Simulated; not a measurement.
Computed with DFT PBE, scalar-relativistic, plane waves, PAW. Several structures of LaTe4 were relaxed, and the powder pattern of one of them was computed from 10° to 70° in 2θ (λ = 1.5406 Å; lines under 1 % are left out).

Cu Kα1 powder pattern (kinematic, no thermal factors).
```csv
2θ (°),relative intensity
17.15,26
24.35,42
29.93,14
34.70,100
38.95,7
42.84,12
46.47,8
49.89,18
53.14,4
56.27,16
59.28,2
62.20,36
65.04,4
```

**Question.** Which structure gives it?
A.

Space group P4mm (No. 99). a = 4.506 Å, b = 4.506 Å, c = 9.227 Å, α = 90.00°, β = 90.00°, γ = 90.00°
| atom | site | symmetry | x | y | z |
| --- | --- | --- | --- | --- | --- |
| La | 1a | 4mm | 0.0000 | 0.0000 | 0.4308 |
| Te | 2c | 2mm. | 0.5000 | 0.0000 | 0.1779 |
| Te | 1b | 4mm | 0.5000 | 0.5000 | 0.6757 |
| Te | 1a | 4mm | 0.0000 | 0.0000 | 0.7583 |

B.

Space group F-43m (No. 216). a = 9.115 Å, b = 9.115 Å, c = 9.115 Å, α = 90.00°, β = 90.00°, γ = 90.00°
```json
{"atom": "La", "site": "4b", "symmetry": "-43m", "x": "0.5000", "y": "0.0000", "z": "0.0000"}
{"atom": "Te", "site": "16e", "symmetry": ".3m", "x": "0.1251", "y": "0.1251", "z": "0.8749"}
```

C.

Space group Im-3m (No. 229). a = 7.306 Å, b = 7.306 Å, c = 7.306 Å, α = 90.00°, β = 90.00°, γ = 90.00°
```csv
atom,site,symmetry,x,y,z
La,2a,m-3m,0.0000,0.0000,0.0000
Te,8c,.-3m,0.2500,0.2500,0.2500
```

**Answer.** C. Its strongest line, at 2θ = 34.70°, has d = λ/(2 sin θ) = 2.583 Å and is the (2 2 0) reflection of the conventional Im-3m cell with a = 7.306 Å. The others have their strongest lines at 29.6° (A); 32.6° (B).

The cells needn't be stable.
